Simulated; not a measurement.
Level of theory: DFT PBE, scalar-relativistic, plane waves, PAW. All cells share a 420 eV cutoff and Γ-centred k meshes spaced about 0.3 Å⁻¹ or finer (0.25 for metals, 2π included). No spin polarisation.

Relaxed structures of Zr2Zn2N, with energies over the first row. Coordination counts Zn or Zr atoms around N (for each partner element, those within 1.25 times its shortest distance or 1.15 times the sum of covalent radii, where it is the nearest in units of that sum or under 1.3; a plus sign parts groups by distance over the sum of covalent radii).

| # | form | sites | V (Å³/atom) | coordination | ΔE (meV/atom) |
| --- | --- | --- | --- | --- | --- |
| 1 | R-3m | Zr 6c; Zn 6c; N 3a | 16.4 | N 6 | 0 |
| 2 | Cmmm | Zr 4h; Zn 4i; N 2a | 15.9 | N 4+2 | 25 |
| 3 | P6_3/mmc | Zr 4f; Zn 4f; N 2a | 17.4 | N 6 | 40 |
| 4 | P4/mmm | Zr 1a, 1b; Zn 2h; N 1c | 15.9 | N 4+2 | 58 |
| 5 | P4mm | Zr 1a, 1b; Zn 1b, 1a; N 1b | 15.8 | N 5+1 | 70 |

A further structure, relaxed alike:

Space group P-3m1 (No. 164). a = 3.263 Å, b = 3.263 Å, c = 8.887 Å, α = 90.00°, β = 90.00°, γ = 120.00°
| atom | site | symmetry | x | y | z |
| --- | --- | --- | --- | --- | --- |
| Zr | 2d | 3m. | 0.3333 | 0.6667 | 0.1412 |
| Zn | 2d | 3m. | 0.3333 | 0.6667 | 0.6071 |
| N | 1a | -3m. | 0.0000 | 0.0000 | 0.0000 |

Question: Where does it fall in the ranking, and at what energy?

Answer: It is the lowest, 75 meV/atom below row 1, with space group P-3m1 (No. 164) and 16.4 Å³/atom. Counting Zn or Zr atoms around N, this cell and row 1 both have N 6. Zr is surrounded by 3 N at 2.26 Å, 3 Zn at 2.92 Å and 9 Zr at 3.14–3.26 Å; Zn has 3 Zn at 2.68 Å, 3 Zr at 2.92 Å and 6 Zn at 3.26 Å; around N lie 6 Zr at 2.26 Å.

For metals, differences of a few meV/atom aren't resolved. Trial moments fell under 0.15 μB along the way in P-3m1, R-3m, Cmmm, P6_3/mmc, P4/mmm and P4mm; another start might hold them. With atoms moved at random, row 2 and the further cell came back. Row 1, row 3, row 4 and row 5 had no clear such test and can be saddle points. Some types were kept out of the candidates beforehand, so the set may lack a known form.

Wall times, where recorded: PBE single point (6 runs, 5 to 10 atoms), 4.4 to 10 s each on one thread; PBE cell relaxation (6 runs, 5 to 10 atoms), 29 to 78 s each on one thread; PBE phonon run, 4 min on 3 threads. They ran on Intel Xeon 6975P-C (Granite Rapids). Launch command of the longest: `dft run input.yaml --threads 3 --pin off --max-ram 7680MiB --backend cpu --events-out ev --progress --plain --runs-dir out`. Each time covers all that its run computed. The hosts were shared, and the program was a development build.
